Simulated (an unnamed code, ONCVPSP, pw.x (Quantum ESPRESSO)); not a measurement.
# From atom to crystal: ONCV potential for Ta

ONCVPSP 4.0.1.1 (patched build) input, shortened (lines: element, Z, core and valence counts, functional; n l f; lmax; l rc ep ncon nbas qcut; lloc lpopt rc5 dvloc0; l nproj debl; icmod fcfact rcfact), PBE, scalar-relativistic:

```
  Ta 73.00   12    2        4      upf
    1    0    2.00
    2    0    2.00
    2    1    6.00
    3    0    2.00
    3    1    6.00
    3    2   10.00
    4    0    2.00
    4    1    6.00
    4    2   10.00
    4    3   14.00
    5    0    2.00
    5    1    6.00
    5    2    3.00
    6    0    2.00
    2
    0    2.70    0.00    3    8    2.00
    1    2.65    0.26    4    7    2.80
    2    2.05    0.00    3    8    4.90
    4    5    1.80    2.00
    0    2    2.30
    1    1    0.30
    2    2    2.30
    3    4.25    1.30
```

In the p channel the program set the typed energies aside and used 0.050 Ha.

Atomic tests: cutoffs needed: 11 Ha and 26 Ha (the cutoffs (Ha) at which the residual kinetic energy of the hardest occupied pseudo-wave falls to 1 and 0.1 mHa per electron) The cutoffs count occupied waves only; projector 2 of the s channel, the hardest unoccupied one, needs 33 Ha at the loose tolerance.; ghost test: no bound ghost flagged; GHOST(+) flagged for p at 12.8 eV, s at 38.3 eV; largest excitation error: -171 meV (all-electron minus pseudo) for 5d2 6s0, out of 4 test configurations.

Crystal test: bcc Ta in pw.x 7.5, no spin, 14³ k-points, Fermi–Dirac smearing 0.01 Ry, cutoffs 60/240 Ry. The reference is all-electron LAPW (unnamed code) with the same functional, mesh and smearing; V0 and B0 come from Birch–Murnaghan fits to the pressures at five volumes. Errors are pseudo minus all-electron; Δ is the rms difference of the E(V) curves that follow from these fits, minima aligned, over ±6 % about the mean V0. Mesh and smearing are coarse, so the numbers serve the comparison and aren't converged zero-temperature values; the lattice is a test structure that the element need not adopt.

| V (Å³/atom) | P all-electron (GPa) | P pseudo (GPa) |
| --- | --- | --- |
| 17.282 | 12.43 | 3.51 |
| 17.737 | 6.48 | -1.89 |
| 18.192 | 1.22 | -6.65 |
| 18.647 | -3.44 | -10.87 |
| 19.102 | -7.57 | -14.59 |

All-electron: a0 = 3.321 Å (V0 = 18.31 Å³/atom), B0 = 193.2 GPa.

Pseudopotential: mean pressure error (GPa): -7.93; a0 (Å): 3.276; a0 error (%): -1.35; B0 error (%): +6.0; Δ (meV/atom): 31.9. This is a poor potential for the solid. The generator flags a localised state at positive energy (p at 13 eV, s at 38 eV).

**Question.** At the middle volume, how do free energy and pressure move when the wave cutoff is lowered (ecutrho kept at four times it)?

**Answer.**

| cutoff (Ry) | shift of F (meV/atom) | shift of P (GPa) |
| --- | --- | --- |
| 27 | +43.5 | +0.11 |
| 36 | +22.4 | -0.45 |
| 48 | +7.6 | -0.22 |

Input at the middle volume:

```
&control
  calculation='scf', prefix='x', pseudo_dir='./', outdir='./tmp', tstress=.true., disk_io='none'
/
&system
  ibrav=0, nat=1, ntyp=1, ecutwfc=60, ecutrho=240, nbnd=9,
  occupations='smearing', smearing='fd', degauss=0.01
/
&electrons
  conv_thr=1e-09, mixing_beta=0.4, electron_maxstep=70
/
ATOMIC_SPECIES
Ta 1.0 Ta.UPF
CELL_PARAMETERS angstrom
  -1.65681297 1.65681297 1.65681297
  1.65681297 -1.65681297 1.65681297
  1.65681297 1.65681297 -1.65681297
ATOMIC_POSITIONS crystal
Ta 0.0000 0.0000 0.0000
K_POINTS automatic
14 14 14 0 0 0
```

```bash
pw.x < Ta.scf.in > Ta.scf.out
```

Lines of the output:

```
Message from routine setup:
     using ibrav=0 with symmetry is DISCOURAGED, use correct ibrav instead
     lattice parameter (alat)  =       5.4229  a.u.
     unit-cell volume          =     122.7657 (a.u.)^3
     number of electrons       =         5.00
     number of Kohn-Sham states=            9
     kinetic-energy cutoff     =      60.0000  Ry
     charge density cutoff     =     240.0000  Ry
     scf convergence threshold =      1.0E-09
     Exchange-correlation= PBE
     number of k points=   104  Fermi-Dirac smearing, width (Ry)=  0.0100
     iteration #  1     ecut=    60.00 Ry     beta= 0.40
     total energy              =     -11.81555286 Ry
     estimated scf accuracy    <       0.03577231 Ry
     iteration #  2     ecut=    60.00 Ry     beta= 0.40
     total energy              =     -11.81318651 Ry
     estimated scf accuracy    <       0.00718755 Ry
     iteration #  3     ecut=    60.00 Ry     beta= 0.40
     total energy              =     -11.81435768 Ry
     estimated scf accuracy    <       0.00009467 Ry
     iteration #  4     ecut=    60.00 Ry     beta= 0.40
     c_bands:  1 eigenvalues not converged
     c_bands:  1 eigenvalues not converged
     total energy              =     -11.81436652 Ry
     estimated scf accuracy    <       0.00003226 Ry
     iteration #  5     ecut=    60.00 Ry     beta= 0.40
     total energy              =     -11.81437128 Ry
     estimated scf accuracy    <       0.00000028 Ry
     iteration #  6     ecut=    60.00 Ry     beta= 0.40
     total energy              =     -11.81437145 Ry
     estimated scf accuracy    <       0.00000005 Ry
     iteration #  7     ecut=    60.00 Ry     beta= 0.40
     the Fermi energy is    11.6865 ev
!    total energy              =     -11.81437146 Ry
     estimated scf accuracy    <          5.9E-10 Ry
     smearing contrib. (-TS)   =      -0.00559337 Ry
     The total energy is F=E-TS. E is the sum of the following terms:
     one-electron contribution =       7.84753975 Ry
     hartree contribution      =       0.03732041 Ry
     xc contribution           =      -5.16424174 Ry
     ewald contribution        =     -14.52939651 Ry
     convergence has been achieved in   7 iterations
          total   stress  (Ry/bohr**3)                   (kbar)     P=      -66.55
     Message from routine punch:
     Nothing written, as per user request (disk_io='none')
```

The run at the middle volume (104 k-points, 7 iterations) took about 23 s on one core of a shared host (Neoverse-N1, 64 threads, 124 GiB, load 56).
